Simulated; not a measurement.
## Si4C: which arrangement of Si and C?

Theory: DFT PBE, scalar-relativistic, plane waves, PAW. All cells share a 420 eV cutoff and Γ-centred k meshes spaced about 0.3 Å⁻¹ or finer (0.25 for metals, 2π included). No spin polarisation.

These are static total energies at zero pressure. Each row is a relaxed arrangement of Si and C on shared sites of the diamond type. The column n gives the unlike atoms among the 4 nearest shared sites, averaged over those sites; energies count from the lowest row.

```json
{"row": "1", "space group": "I4_1/amd (No. 141)", "source": "invented", "atoms": "10", "n (of 4)": "1.60", "V (Å³/atom)": "15.95", "gap on mesh (eV)": "0", "ΔE (meV/atom)": "172"}
{"row": "2", "space group": "R3m (No. 160)", "source": "invented", "atoms": "10", "n (of 4)": "1.60", "V (Å³/atom)": "16.12", "gap on mesh (eV)": "0", "ΔE (meV/atom)": "?"}
{"row": "3", "space group": "I4_1/a (No. 88)", "source": "invented", "atoms": "10", "n (of 4)": "1.60", "V (Å³/atom)": "15.93", "gap on mesh (eV)": "0.83", "ΔE (meV/atom)": "0"}
```

The cell of row 2:

```cif
data_structure
_symmetry_space_group_name_H-M 'R3m:H'
_symmetry_Int_Tables_number 160
_cell_length_a 3.5393
_cell_length_b 3.5393
_cell_length_c 44.5798
_cell_angle_alpha 90.000
_cell_angle_beta 90.000
_cell_angle_gamma 120.000
_cell_volume 483.61
loop_
_atom_site_label
_atom_site_type_symbol
_atom_site_symmetry_multiplicity
_atom_site_Wyckoff_symbol
_atom_site_fract_x
_atom_site_fract_y
_atom_site_fract_z
_atom_site_occupancy
Si1 Si 3 a 0.66667 0.33333 0.12259 1
Si2 Si 3 a 0.66667 0.33333 0.17538 1
Si3 Si 3 a 0.00000 0.00000 0.01208 1
Si4 Si 3 a 0.33333 0.66667 0.06755 1
Si5 Si 3 a 0.33333 0.66667 0.27100 1
Si6 Si 3 a 0.33333 0.66667 0.32337 1
Si7 Si 3 a 0.00000 0.00000 0.19686 1
Si8 Si 3 a 0.00000 0.00000 0.24942 1
C1 C 3 a 0.00000 0.00000 0.05503 1
C2 C 3 a 0.33333 0.66667 0.11005 1
```

Question: Estimate the missing energy, and say where the row ranks.

Answer: 186 meV/atom, above row 1, the highest. The count n alone doesn't order these rows. Rows 1 and 2 share n and still differ by 14 meV/atom, so farther pairs, strain or a change of electronic state count too. Row 2: Around Si on its first site lie 3 C at 2.12 Å and 1 Si at 2.35 Å; Si on its second site has 4 Si at 2.26–2.35 Å; around Si on its third site lie 1 C at 1.91 Å and 3 Si at 2.27 Å; around C on its first site lie 1 Si at 1.91 Å and 3 Si at 2.12 Å; 6 more sites not described.

The k mesh leaves some 4 meV/atom of noise in the energy of each metallic cell. Kohn–Sham gaps at this level usually fall short of measured ones. The zero gap of I4_1/amd may come from the functional, which often closes small gaps, or the cell may be a true semimetal. Only small cells were tried. Some types were kept out of the candidates beforehand, so the set may lack a known form.

Wall-clock times, where recorded: PBE cell relaxation (6 runs, 10 atoms), 42 s to 6.8 min each on one thread; PBE phonon run, 15 min on 3 threads. They ran on Intel Xeon at 2.7 GHz. Launch command of the longest: `dft run input.yaml --threads 3 --pin off --max-ram 7680MiB --backend cpu --events-out ev --progress --plain --runs-dir out`. This isn't a like-for-like benchmark. The hosts were shared, so the times are rough. The program was a development build.
